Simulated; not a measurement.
The system is AlCu.

```
CELL_PARAMETERS angstrom
0.00000 2.25677 2.25677
2.25677 0.00000 2.25677
2.25677 2.25677 0.00000
ATOMIC_POSITIONS crystal
Al 0.75000 0.75000 0.75000
Cu 0.00000 0.00000 0.00000
```

The cell was built by a generator and needn't be a form met in nature.

* Program: an electronic-structure code
* Task: relaxation of cell and atoms
* Functional: HSEsol
* Potentials or basis: built-in PAW
* Cutoff: 420 eV (not typed: the program's choice for these potentials)
* k mesh: 5 × 5 × 5
* Occupations: fermi-dirac, width 0.05 eV
* Spin: no spin polarisation

At the start: volume 11.49 Å³/atom.

**Question.** How do energy, volume and symmetry change on relaxing?

**Answer.** It ends after 13 steps and the volume is 20.70 Å³/atom (+80.1 %); space group F-43m (No. 216, to 0.05 Å).

The path:
```csv
step,energy change (eV),largest force (eV/Å),volume (Å³)
1,0.0000,0.0000,22.99
2,-1.7885,0.0000,26.52
3,-2.8549,0.0000,30.39
4,-3.3608,0.0000,34.62
5,-3.4221,0.0000,36.83
6,-3.5958,0.0000,36.83
7,-3.6691,0.0000,38.90
8,-3.6954,0.0000,41.02
9,-3.6958,0.0000,41.42
10,-3.6958,0.0000,41.47
11,-3.6982,0.0000,41.47
12,-3.6982,0.0000,41.40
13,-3.6982,0.0000,41.40
```

Final structure:
```yaml
crystal:
  lattice:
    - [0.00000, 2.74568, 2.74568]
    - [2.74568, 0.00000, 2.74568]
    - [2.74568, 2.74568, 0.00000]
  atoms:
    - { symbol: Al, position: [0.75000, 0.75000, 0.75000] }
    - { symbol: Cu, position: [0.00000, 0.00000, 0.00000] }
```

Caveat: the k mesh is coarse (spacing up to 0.48 Å⁻¹), so the values aren't converged, least of all with exact exchange; the volume moved by over 15 %; the plane-wave basis is chosen anew once the cell has moved, so the energies of steps on either side of that aren't comparable; the PAW data sets come from PBE, with cores solved anew for the run's functional, which leaves a small shift of forces and pressure.

Time and hardware: the HSEsol cell relaxation behind this (2 atoms in its input) needed 83 s (wall time) on one NVIDIA H100 GPU, with 2 threads of AMD EPYC 7R13 (Zen 3). The host was shared, and the program was a development build.
